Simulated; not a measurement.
Input

```yaml
crystal:
  lattice:
    - [-2.9217703027, 3.32832811, 1.3260584712]
    - [3.32832811, -2.9217703027, 1.3260584712]
    - [1.8947354896, 1.8947354896, -0.5814471025]
  atoms:
    - { symbol: Pd, position: [0.008139846, 0.991860154, 1.0] }
    - { symbol: Pd, position: [0.741860154, 0.258139846, 0.5] }
hamiltonian:
  xc: revpbe
  pseudopotentials:
    kind: paw
    paw:
      Pd: "pseudopotentials/Pd.paw"
basis:
  ecutwfc: 420
  fft_grid_basis: typed
kpoints:
  mp_grid: { grid: [14, 14, 13], shift: [0, 0, 0] }
magnetization:
  spin_polarized: false
scf:
  occupations: { method: fermi_dirac, width: 0.1 }
  lower_state_search: "off"
output:
  stress: true
```

Terminal output

```
Engine: dft, aarch64-unknown-linux-gnu
Pseudopotentials: kind: paw
Pseudopotential: Pd, paw, valence charge 18, recommended cutoff 420 eV (normal) 
Functional definition: revPBE
  parameter kappa = 1.245
  parameter beta = 0.06672455060314922
  exchange = pbe_x(kappa = kappa, mu = beta*pi^2/3)
  correlation = pbe_c(beta = beta)
Crystal: 2 atoms, lattice volume = 32.885 Å³
Basis set: ecut = 420 eV, 655 PW (Γ)
Bands: 22, of which v1, the nominal top of the filled ones, is band 18 counted from 1 (17 counted from 0)
Symmetry: 4 space group operations
Space group: C2/c (ITA 15), of the structure as read, at distance tolerance 3.2e-5 Å
k-points: 687 of 2548
Non-local potential: Pd, projectors of the file, l = 0: 2, l = 1: 2, l = 2: 2, l = 3: 1
PAW form: soft (Blöchl's): semilocal exchange-correlation on the pseudo side does not see the compensation charge
PAW frozen core: Pd, regenerated for the run's functional, and the local potential with it (the file was generated under x = pbe(κ = 0.804, μ = 0.2195149727645171), c = pbe(β = 0.06672455060314922))
PAW one-centre angular grid: Pd, 590 points (default); XC on 64 Gauss nodes
Initial density: superposition of atomic densities (neutral atoms: chi_scale 0, normalization atom), corrected by the library's trained network
Initial wavefunctions: pseudopotential atomic-orbital guess
Functional: x = revpbe(κ = 1.245, μ = 0.2195149727645171), c = pbe(β = 0.06672455060314922)
SCF iter   1: F=—  HF=-13956.469284 eV  |F-HF|=—  |Δ(HF+E_count)|=         —  Δρ=9.30e-3  dr2=1.75e-2  ethr=1.77e-3  ⟨swp⟩=5.0  Hψ=68359  notcnv=0
SCF iter   2: F=—  HF=-13956.466168 eV  |F-HF|=—  |Δ(HF+E_count)|=   3.12e-3  Δρ=3.79e-3  dr2=3.05e-3  ethr=4.86e-5  ⟨swp⟩=1.0  Hψ=20896  notcnv=0
SCF iter   3: F=—  HF=-13956.465751 eV  |F-HF|=—  |Δ(HF+E_count)|=   4.17e-4  Δρ=7.78e-4  dr2=1.43e-4  ethr=8.47e-6  ⟨swp⟩=2.7  Hψ=21831  notcnv=0
SCF iter   4: F=—  HF=-13956.465759 eV  |F-HF|=—  |Δ(HF+E_count)|=   7.82e-6  Δρ=1.56e-4  dr2=4.87e-6  ethr=3.98e-7  ⟨swp⟩=2.4  Hψ=20662  notcnv=0
SCF iter   5: F=—  HF=-13956.465761 eV  |F-HF|=—  |Δ(HF+E_count)|=   1.85e-6  Δρ=5.07e-5  dr2=9.92e-7  ethr=1.35e-8  ⟨swp⟩=2.4  Hψ=22525  notcnv=0
SCF iter   6: F=-13956.465761 eV  HF=-13956.465761 eV  |F-HF|=9.31e-9  |Δ(HF+E_count)|=   1.85e-7  Δρ=1.44e-5  dr2=7.76e-8  ethr=2.78e-10  ⟨swp⟩=2.4  Hψ=52610  notcnv=0
SCF 1 converged in 6 iterations: F = -13956.465761 eV  dr2 = 7.76e-8
SCF converged after 6 iterations
Free energy (F): -13956.465761 eV
Harris-Foulkes:  -13956.465761 eV  (|F-HF|=9.31e-9)
Internal energy: -13956.355920 eV  (E = F + TS)
E sigma→0 (E₀):  -13956.410840 eV
Entropy (-TS):   -0.109840 eV (-54.920 meV/atom)
Fermi energy:    17.263564 eV
--- Per-component energies (eV) ---
  E_band       = -356.718166
  E_kinetic    = 1026.216606
  E_local      = -3884.681351  (includes V_loc(G=0)·N_el)
  E_nonlocal   = 433.672147
  E_hartree    = 1574.184740
  E_xc         = -336.566226
  E_vxc        = -421.629109  (∫ρ·V_xc dr)
  E_paw        = -7511.689916  (= ΣΔE_a)
  E_vpaw       = -658.658120  (= ΣTr[D̂ρ^β])
  E_aug_tail   = 0.000442  (compensation charges beyond the density's cutoff)
  E_ewald      = -5257.336039
  E_core_change = -0.156323  (= ΣΔE_core)
  E_smearing   = -0.109840  (= −TS)
  E_closure    = 0.000000  (closes the sum)
  Σ components = -13956.465761   (vs F -13956.465761, Δ=0.00e0)
--- Stress (GPa, compression-positive) ---
        0.014240       0.021171       0.004115
        0.021171       0.014240       0.004115
        0.004115       0.004115       0.059291
  P = ⅓ Tr σ = 0.0293 GPa (0.293 kbar)
```

The revPBE equation of state behind this (2 atoms in its input) took 11 s (wall time) on 2 threads (processor not recorded). The program was a development build.
